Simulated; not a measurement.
## Lattice vibrations of YSi$_{2}$Pd$_{2}$ at Γ

All numbers below come from DFT PBE, scalar-relativistic, plane waves, PAW. Cutoff 420 eV, 10×10×10 k-points (Γ-centred), Gaussian smearing of 0.10 eV. No spin polarisation. Phonons by linear response, acoustic sum rule imposed.

The cell, relaxed at this level:
```
Y Si Pd
1.0
    -2.07730    2.07730    4.98854
     2.07730   -2.07730    4.98854
     2.07730    2.07730   -4.98854
Y Si Pd
1 2 2
Cartesian
  0.0000 0.0000 0.0000
  0.0000 0.0000 3.8227
  0.0000 0.0000 6.1544
  0.0000 2.0773 2.4943
  2.0773 0.0000 2.4943
```

The cell has the ThCr2Si2 type, in a space group that the part of the Crystallography Open Database at hand lists for this formula; it was reached from a generator's guess. In a metal, frequencies depend on the k mesh and the smearing, soft modes most.

(1) Is this structure stable against zone-centre distortions?

(2) List the optical modes at Γ (i marks imaginary ones).

Answers

(1) Yes, at Γ: no optical mode is imaginary. Strains and other wave vectors aren't tested by this run.

(2)
```
frequency (meV)  degeneracy
           12.2           1
           16.1           2
           16.4           2
           19.2           1
           32.5           1
           35.1           2
           36.0           2
           53.5           1
```

The PBE phonon run behind this took 2.3 min (wall time) on 3 threads of Arm Neoverse V2, with a peak memory of 1.7 GiB. The command was `dft run input.yaml --threads 3 --pin off --max-ram 7680MiB --backend cpu --events-out ev --progress --plain --runs-dir out`. The host was shared, and the program was a development build.
